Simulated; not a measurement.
**MoS2: a single-point run**

The task is a single-point run on MoS2. The structure is shown as the input types it. The cell is built on a prototype (CdCl2 type) and needn't be the phase found in nature.

Computed with an electronic-structure code (density functional or hybrid calculation with the settings of its input, plane waves (as first typed), unless a step's input says otherwise).

7 further runs of the same task are left out: 1 for a known fault of the program, 6 that didn't finish.

## (1) The starting structure

Symmetry: R-3m, No. 166, trigonal system. The conventional cell has a = 3.193 Å, b = 3.193 Å, c = 18.232 Å, α = 90.00°, β = 90.00°, γ = 120.00°. Around Mo (site symmetry -3m) lie 6 S at 2.42 Å. Around S (site symmetry 3m) lie 3 Mo at 2.42 Å.

Coordinates:

```cif
data_structure
_symmetry_space_group_name_H-M 'R-3m:H'
_symmetry_Int_Tables_number 166
_cell_length_a 3.1931
_cell_length_b 3.1931
_cell_length_c 18.2317
_cell_angle_alpha 90.000
_cell_angle_beta 90.000
_cell_angle_gamma 120.000
_cell_volume 160.98
loop_
_atom_site_label
_atom_site_type_symbol
_atom_site_symmetry_multiplicity
_atom_site_Wyckoff_symbol
_atom_site_fract_x
_atom_site_fract_y
_atom_site_fract_z
_atom_site_occupancy
Mo1 Mo 3 a 0.00000 0.00000 0.00000 1
S1 S 6 c 0.33333 0.66667 0.91409 1
```

## (2) The calculation

File input.yaml:

```yaml
crystal:
  lattice:
    - [1.5965300421, 0.9217570496, 6.0772315024]
    - [-1.5965300421, 0.9217570496, 6.0772315024]
    - [0.0, -1.8435140992, 6.0772315024]
  atoms:
    - { symbol: Mo, position: [0.0, 0.0, 0.0] }
    - { symbol: S, position: [0.2474267352, 0.2474267352, 0.2474267352] }
    - { symbol: S, position: [0.7525732648, 0.7525732648, 0.7525732648] }
kpoints:
  mp_grid: { grid: [6, 6, 6] }
hamiltonian:
  xc: pbe
scf:
  occupations: { method: fermi_dirac, width: 0.02 }
  n_extra_bands: 4
  max_iter: 66
output:
  forces: true
  stress: true
  eigenvalues: true
basis:
  ecutwfc: 160
```

Command:

```
$ dft run input.yaml --threads 4 --pin off --max-ram 3686MiB --backend cpu --events-out ev --progress --plain --runs-dir out
```

What happens when this is run?

This run ends as converged, with warnings (cutoff below recommended). Its log warns: «basis.ecutwfc = 160 eV is below the records' recommended 420 eV ...»

Look at the input: basis.ecutwfc is 160. The basis cutoff is far too low: the plane waves can't represent the orbitals near the cores. The potentials' recommended cutoff is 420 eV.

The test: delete basis.ecutwfc (the default then holds).

Timing: of two timed runs behind this (inputs of 3 atoms), the shorter took 0.36 s of wall time and the longer 0.56 s, on 4 threads of Arm Neoverse V2. Of these: PBE single point, 0.56 s. The hosts were shared, and the program was a development build.
